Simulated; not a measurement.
All numbers below come from DFT PBE, scalar-relativistic, plane waves, PAW. All cells share a 420 eV cutoff and Γ-centred k meshes spaced at most about 0.3 Å⁻¹ (about 0.25 or finer for metals, 2π included). Collinear spin in cells that started with moments and kept them past the coarse steps, no spin elsewhere.

All energies are static (0 K, no zero-point motion). All come from trial cells, and lower structures may exist.

**Question.** Order these relaxed structures of TiW2C3 by energy, lowest first, with the energy over the lowest of them.
1.

```
CELL_PARAMETERS angstrom
2.54932 1.47185 2.81003
-2.54932 1.47185 2.81003
0.00000 -2.94371 2.81003
ATOMIC_POSITIONS crystal
Ti 0.50000 0.50000 0.50000
W 0.83208 0.83208 0.83208
W 0.16792 0.16792 0.16792
C 0.32776 0.67224 0.00000
C 0.67224 0.00000 0.32776
C 0.00000 0.32776 0.67224
```

2.

```
CELL_PARAMETERS angstrom
2.94785 0.00000 0.00000
-1.47393 2.55292 0.00000
0.00000 0.00000 8.44768
ATOMIC_POSITIONS crystal
Ti 0.00000 0.00000 0.50000
W 0.00000 0.00000 0.83119
W 0.00000 0.00000 0.16881
C 0.66667 0.33333 0.00000
C 0.66667 0.33333 0.32815
C 0.66667 0.33333 0.67185
```

3.

```
CELL_PARAMETERS angstrom
3.06741 0.00000 0.00000
-1.53370 2.65645 0.00000
0.00000 0.00000 7.62174
ATOMIC_POSITIONS crystal
Ti 0.00000 0.00000 0.00000
W 0.33333 0.66667 0.32924
W 0.66667 0.33333 0.67076
C 0.33333 0.66667 0.83496
C 0.66667 0.33333 0.16504
C 0.00000 0.00000 0.50000
```

**Answer.** 3 (0 meV/atom), 2 (33 meV/atom), 1 (91 meV/atom). Forms: 3 Ti and W ordered on rock salt sites, P-3m1, no spin; 2 Ti and W ordered on tungsten carbide sites, P-6m2, moments up to 0.3 μB; 1 Ti and W ordered on tungsten carbide sites, R32, no spin. Counting C atoms around Ti and W (those within 1.25 times the shortest such distance or 1.15 times the sum of covalent radii): cell 3 has Ti 6, W 6; cell 2 has Ti 6, W 6; cell 1 has Ti 6, W 6.

These runs have no spin–orbit coupling, which can matter for W. The magnetic state reached may not be the lowest. Cells relaxed within their symmetry can be saddle points. Some types were kept out of the candidates beforehand, so the set may lack a known form.

Run times: 3 of the runs behind this (PBE cell relaxation; inputs of 6 atoms) took 35 s to 1.8 min of wall time each, on one thread of Intel Xeon 6975P-C (Granite Rapids). Launch command: `dft run input.yaml --threads 1 --pin off --max-ram 2560MiB --backend cpu --events-out ev --progress --plain --runs-dir out`. The hosts were shared, so the times are rough. The program was a development build.
